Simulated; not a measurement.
## Field gradients at the nuclei in Sn2S3 at a changed volume

The cell is a structure deposited in the COD, relaxed with PBE at fixed cell and then changed (volume scaled by 1.04, ions relaxed).

Space group Pnma (No. 62); a = 8.9806, b = 3.7963, c = 14.2045 Å.

| site | Wyckoff | site symmetry | x | y | z |
| --- | --- | --- | --- | --- | --- |
| Sn1 | 4c | .m. | 0.1643 | 0.2500 | 0.9488 |
| Sn5 | 4c | .m. | 0.4828 | 0.7500 | 0.8327 |
| S9 | 4c | .m. | 0.2868 | 0.2500 | 0.7888 |
| S13 | 4c | .m. | 0.9812 | 0.7500 | 0.8932 |
| S17 | 4c | .m. | 0.3394 | 0.7500 | 0.0050 |

One atom of each set is listed.

All values are calculated (DFT, PBE, plane waves and PAW, scalar-relativistic, 420 eV cutoff, Γ-centred 4×9×3 k-points, Fermi–Dirac smearing 0.02 eV), not measured.

V_zz is the principal component of the electric field gradient with the largest magnitude, η = (V_xx − V_yy)/V_zz and C_Q = eQV_zz/h.

33S: I = 3/2, Q = -69.40 mb. Nuclear quadrupole moments: year-2017 set (Pyykkö).

```
site  atoms                               first shell  V_zz (10²¹ V/m²)     η  C_Q (MHz)
 Sn1      4                        6 S at 2.53–2.63 Å             -3.86  0.60          –
 Sn5      4    3 S at 2.66–2.77 Å; also 1 S at 3.21 Å            -12.54  0.69          –
  S9      4                       3 Sn at 2.53–2.66 Å              5.58  0.26      -9.37
 S13      4  3 Sn at 2.60–2.63 Å; also 1 Sn at 3.21 Å             -4.41  0.36       7.40
 S17      4                       3 Sn at 2.59–2.77 Å             -5.48  0.97       9.20
```

At Sn5 V_zz stands upright on the plane through its three neighbours (within 7°).

Sn has no stable isotope with a ground-state quadrupole moment in the table, so no C_Q is given.

Without spin–orbit coupling (the program notes it for Sn) the gradients can shift by some per cent, and by up to a factor of two, as the program warns. Where η is near 1 the sign of V_zz means little.

Timing: the run behind this (20 atoms in its input) took 2.3 min of wall time on 4 threads of Arm Neoverse V1, with a peak memory of 2.3 GiB. Launch command: `dft run input.yaml --threads 4 --pin off --max-ram 8192MiB --backend cpu --events-out ev --progress --plain --runs-dir out`. The host was shared with other jobs. The program was a development build.
